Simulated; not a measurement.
A generator proposed this cell of TaTi3Ge8.

```
Ti Ta Ge
1.0
     2.60879   -4.59729    0.00000
     2.60879    4.59729    0.00000
     0.00000    0.00000    8.91451
Ti Ta Ge
3 1 8
Direct
  0.00000 0.50000 0.75000
  0.50000 0.00000 0.25000
  0.00000 0.00000 0.50000
  0.50000 0.50000 0.00000
  0.83300 0.66700 0.25000
  0.33300 0.16700 0.75000
  0.16700 0.33300 0.25000
  0.66700 0.83300 0.75000
  0.66700 0.33300 0.50000
  0.16700 0.83300 0.00000
  0.33300 0.66700 0.50000
  0.83300 0.16700 0.00000
```

Method: DFT PBE, scalar-relativistic, plane waves, PAW. Plane waves to 420 eV, a k mesh through Γ of 4×4×2 on the computed 12-atom cell and Gaussian smearing (0.10 eV); no spin polarisation.

Energies over the elements count from the elements' standard structures at the same level, with no fitted energy shifts.

Problem. How far from equilibrium is it?

Solution. The pressure is -8.0 GPa (the mean over three directions, positive in compression), the largest force is 0.22 eV/Å, and the energy is −0.32 eV/atom against the elements. The shortest distance is 2.69 Å.

Problem. How much does it gain on relaxing, and where does it end?

Solution. Relaxing gains under 0.1 eV/atom (the start's value is from the coarse mesh, so the gain is rough) in 10 ionic steps and ends at −0.37 eV/atom on the finer mesh. The symmetry stays C222 (No. 21). The volume per atom shrinks by 9.1 %, from 17.8 to 16.2 Å³. The shortest distance goes from 2.69 Å (Ta–Ge and Ti–Ge) to 2.63 Å (Ti–Ge). Conventional cell: a = 5.070 Å, b = 8.668 Å, c = 8.850 Å. Ti on a site of symmetry 2 is surrounded by 4 Ge at 2.64–2.65 Å, 6 Ge at 2.90–2.93 Å, 2 Ta at 3.34 Å and 2 Ti at 3.35 Å; Ta is surrounded by 4 Ge at 2.68 Å, 6 Ge at 2.88–2.92 Å and 4 Ti at 3.34 Å; around Ge on a site of symmetry 1 lie 1 Ti at 2.63 Å, 2 Ge at 2.64–2.66 Å, 1 Ta at 2.68 Å, 3 Ge at 2.87–2.96 Å, 3 Ti at 2.90–2.93 Å and 4 Ge at 3.31–3.36 Å; 3 more sites not described.

The last run used a 10×10×4 mesh (in the run's order of axes) for its 12-atom cell and Gaussian smearing of 0.10 eV. Spin–orbit coupling, which can matter for Ta, is left out. The relaxation can't lower the symmetry of the start. A structure relaxed within its symmetry needn't be a true minimum.

Wall times with 12 atoms in the input, where recorded: PBE single point (2 runs), 11 to 38 s each; PBE cell relaxation (2 runs), 61 s to 6.8 min each. They ran on 4 threads of Intel Xeon at 2.5 GHz (Skylake/Cascade Lake). Launch command: `dft run input.yaml --threads 4 --pin off --max-ram 8192MiB --backend cpu --events-out ev --progress --plain --runs-dir out`. Each time covers all that its run computed. The hosts were shared, so the times are rough. The program was a development build.
